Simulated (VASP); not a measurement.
From VASP inputs to the unnamed code: YN (strained wurtzite)

INCAR

```
PREC = Accurate
EDIFF = 1E-7
ISMEAR = -1
LWAVE = .FALSE.
LASPH = .TRUE.
LELF = .TRUE.
LREAL = .FALSE.
GGA = PE
NELM = 120
LCHARG = .TRUE.
IBRION = -1
ENCUT = 520
NSW = 0
NBANDS = 24
SIGMA = 0.02
ISIF = 2
```

KPOINTS

```
KPOINTS created by Atomic Simulation Environment
0
Gamma
12 12 6
0 0 0
```

KPOINTS_OPT

```
special points
6
Reciprocal
0.0000000000 0.0000000000 0.0000000000 1
0.5000000000 0.0000000000 0.0000000000 1
0.3333333333 0.3333333333 0.0000000000 1
0.0000000000 0.0000000000 0.5000000000 1
0.5000000000 0.0000000000 0.5000000000 1
0.3333333333 0.3333333333 0.5000000000 1
```

POSCAR

```
Y  N
 1.0000000000000000
     4.0188461938385673    0.0000000000000000    0.0000000000000000
    -2.0094230969192837    3.4804228977665996    0.0000000000000000
     0.0000000000000000    0.0000000000000000    5.1004900671000000
 Y   N
   2   2
Cartesian
  0.0000000000000001  2.3202819318443999 -0.2468855056012774
  2.0094230969192841  1.1601409659222000  2.3033595279487229
  0.0000000000000001  2.3202819318443999  2.1595692807637783
  2.0094230969192841  1.1601409659222000  4.7098143143137783
```

VASP ran with the recommended PBE PAW datasets (32 valence electrons in the cell).

Write an unnamed-code input for this cell and level of theory.



```yaml
crystal:
  lattice:
    - [4.0188461938, 0.0, 0.0]
    - [-2.0094230969, 3.4804228978, 0.0]
    - [0.0, 0.0, 5.1004900671]
  atoms:
    - { symbol: "Y", position: [0.3333333333, 0.6666666667, -0.0484042714] }
    - { symbol: "Y", position: [0.6666666667, 0.3333333333, 0.4515957286] }
    - { symbol: "N", position: [0.3333333333, 0.6666666667, 0.4234042714] }
    - { symbol: "N", position: [0.6666666667, 0.3333333333, 0.9234042714] }
kpoints:
  mp_grid: { grid: [12, 12, 6] }
  band_path:
    path:
      - [0.0, 0.0, 0.0]
      - [0.5, 0.0, 0.0]
      - [0.3333333333, 0.3333333333, 0.0]
      - [0.0, 0.0, 0.5]
      - [0.5, 0.0, 0.5]
      - [0.3333333333, 0.3333333333, 0.5]
    npoints: 1
hamiltonian:
  xc: pbe
scf:
  occupations: { method: fermi_dirac, width: 0.02 }
  n_extra_bands: 5
output:
  forces: true
  stress: true
  eigenvalues: true
  write_density: true
  write_potential: true
  elf: true
  volumetric_format: npy
```

Other inputs would serve too.

|  | VASP | unnamed code |
| --- | --- | --- |
| gap between bands v and c | 1.37 eV | 1.38 eV |
| least direct gap | 1.78 eV | 1.78 eV |
| pressure | -3.6 GPa | -3.5 GPa |
| largest force | 0.03 eV/Å | 0.03 eV/Å |

The two codes use different PAW datasets and cutoffs. VASP's cell holds 32 valence electrons and the unnamed code's 32. The unnamed code's stress includes a Pulay correction; VASP's doesn't.

The PBE single point behind this (4 atoms in its input) took 2.3 min (wall time) on one MPI rank of Intel Xeon Platinum 8488C. The command was `mpirun -np 1 vasp_std`. The host was shared with other jobs, which can slow a run.
